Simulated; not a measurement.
All numbers below come from an electronic-structure code, DFT PBE, scalar-relativistic, plane waves, PAW. Settings: cutoff 420 eV, Γ-centred meshes spaced at most about 0.3 Å⁻¹, and about 0.25 Å⁻¹ or finer for metals (2π included), Gaussian smearing. Collinear spin in cells that started with moments and kept them past the coarse steps, no spin elsewhere.

All energies are static (0 K, no zero-point motion). All come from trial cells, and lower structures may exist.

Problem. Order these relaxed structures of TiW5C6 by energy, lowest first, with the energy over the lowest of them.
1. Space group P-3m1 (No. 164), trigonal, a = 3.087 Å, c = 15.172 Å. Around Ti lie 6 C at 2.18 Å, 6 W at 3.07 Å and 6 Ti at 3.09 Å; around W on a site of symmetry 3m lie 6 C at 2.18–2.19 Å; W on a second site of symmetry 3m is surrounded by 6 C at 2.17–2.21 Å, 3 Ti at 3.07 Å and 9 W at 3.09–3.13 Å; C on its first site has 6 W at 2.19–2.21 Å; 3 more sites not described.
2. Space group P-6m2 (No. 187), hexagonal, a = 2.933 Å, c = 16.998 Å. Ti is surrounded by 6 C at 2.23 Å, 2 W at 2.80 Å and 6 Ti at 2.93 Å; W on a site of symmetry 3m is surrounded by 6 C at 2.16–2.23 Å, 1 Ti at 2.80 Å and 7 W at 2.85–2.93 Å; W on a second site of symmetry 3m has 6 C at 2.20–2.22 Å and 8 W at 2.85–2.93 Å; C on its first site is surrounded by 3 W at 2.16 Å and 3 Ti at 2.23 Å; 3 more sites not described.

Solution. 2 (0 meV/atom), 1 (209 meV/atom). Forms: 2 Ti and W ordered on tungsten carbide sites, P-6m2, moments up to 0.3 μB; 1 Ti and W ordered on rock salt sites, P-3m1, no spin. Counting C atoms around Ti and W (those within 1.25 times the shortest such distance or 1.15 times the sum of covalent radii): cell 2 has Ti 6, W 6; cell 1 has Ti 6, W 6.

These runs have no spin–orbit coupling, which can matter for W. Another magnetic order may lie lower. Cells relaxed within their symmetry can be saddle points. Some types were kept out of the candidates beforehand, so the set may lack a known form.

Of two of the runs behind this (PBE cell relaxation; inputs of 12 atoms), the shorter took 3.1 min of wall time and the longer 14 min, on one thread of Arm Neoverse V2. Launch command: `dft run input.yaml --threads 1 --pin off --max-ram 2560MiB --backend cpu --events-out ev --progress --plain --runs-dir out`. The hosts were shared with other jobs. The program was a development build.
